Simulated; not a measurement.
## O started in the widest void in zincblende MgS, 65 atoms, charge −1

All numbers come from an electronic-structure code (PAW, plane waves, no spin–orbit coupling) at the single k point (¼, ¼, ¼) without its symmetry partners. The atoms were relaxed with PBEsol in a fixed cell; other functionals are single points on those atoms unless said otherwise. The valence top and gap of the host come from its small cell on a dense mesh, with the band extrema sought between the mesh points, lined up by the mean potential, PBEsol gap 3.32 eV, HSE06 gap 4.56 eV, r²SCAN gap 4.17 eV. The charge correction uses an assumed dielectric constant of 8.

Cell: a = 11.303 Å, b = 11.303 Å, c = 11.303 Å, α = 90.00°, β = 90.00°, γ = 90.00°.

Nearest atoms after relaxation, from the placed atom (for vacancies from the middle of the vacant sites): Mg at 2.07 Å, Mg at 2.07 Å, Mg at 2.08 Å, Mg at 2.08 Å, S at 2.83 Å, S at 2.83 Å, S at 3.08 Å, S at 3.08 Å.

Chemical potentials μ are those of reference phases of the elements at zero temperature by the same functional (the usual solids, diamond for C, grey Sn, and the molecules H2, N2, O2, F2, Cl2, Br2 and S8).

```
functional  E(defect) − E(host) − Σ nμ + q·E_VBM (eV)  monopole (eV)  alignment (eV)  formation energy at E_F = VBM (eV)  moment (μB)            wall time, shared host
    PBEsol                                       1.50           0.23           -0.05                                1.68          1.0  17 s on NVIDIA H100 (relaxation)
     HSE06                                       2.59           0.23           -0.05                                2.77          1.0               76 s on NVIDIA H100
    r²SCAN                                       1.79           0.23           -0.05                                1.97          1.0               20 s on NVIDIA H100
```

(1) How does the monopole term follow by hand for this cubic cell?

HSE06 one-electron levels near the gap (the ten most localised at most), from the host's valence top, not corrected for the charge's images:

```csv
level (eV),spin,filling,atoms sharing it,element of the atom with most weight
-0.18,down,1.00,16.4,O
-0.15,down,1.00,14.3,S
-0.15,up,1.00,18.0,S
-0.09,up,1.00,18.8,S
-0.08,down,1.00,21.0,spread
0.05,up,1.00,20.0,spread
0.06,down,1.00,19.8,spread
0.08,down,1.00,13.6,S
0.08,up,1.00,14.0,S
1.69,down,0.00,3.4,O
```

r²SCAN one-electron levels near the gap (the ten most localised at most), from the host's valence top, not corrected for the charge's images:

```
level (eV)  spin  filling  atoms sharing it  element of the atom with most weight
     -0.13  down     1.00              12.3                                     S
     -0.10    up     1.00              15.2                                     S
     -0.08  down     1.00              13.8                                     S
     -0.01  down     1.00              11.7                                     O
      0.01    up     1.00              18.7                                     O
      0.07  down     1.00              15.7                                     S
      0.10  down     1.00              12.9                                     S
      0.10    up     1.00              13.4                                     S
      0.10  down     1.00              17.9                                     O
      0.95  down     0.00               3.6                                     O
```

All elements are taken at their own reference at once; growth conditions shift these energies, within the limits that competing phases set.

One k point and a cell of this size can leave errors of several tenths of an eV in such numbers.

Results:

(1) q²·α·e²/(4πε₀)/(2εL) with the Madelung constant α = 2.837 and e²/4πε₀ = 14.40 eV·Å: 1 × 2.837 × 14.40 / (2 × 8 × 11.303) = 0.23 eV.
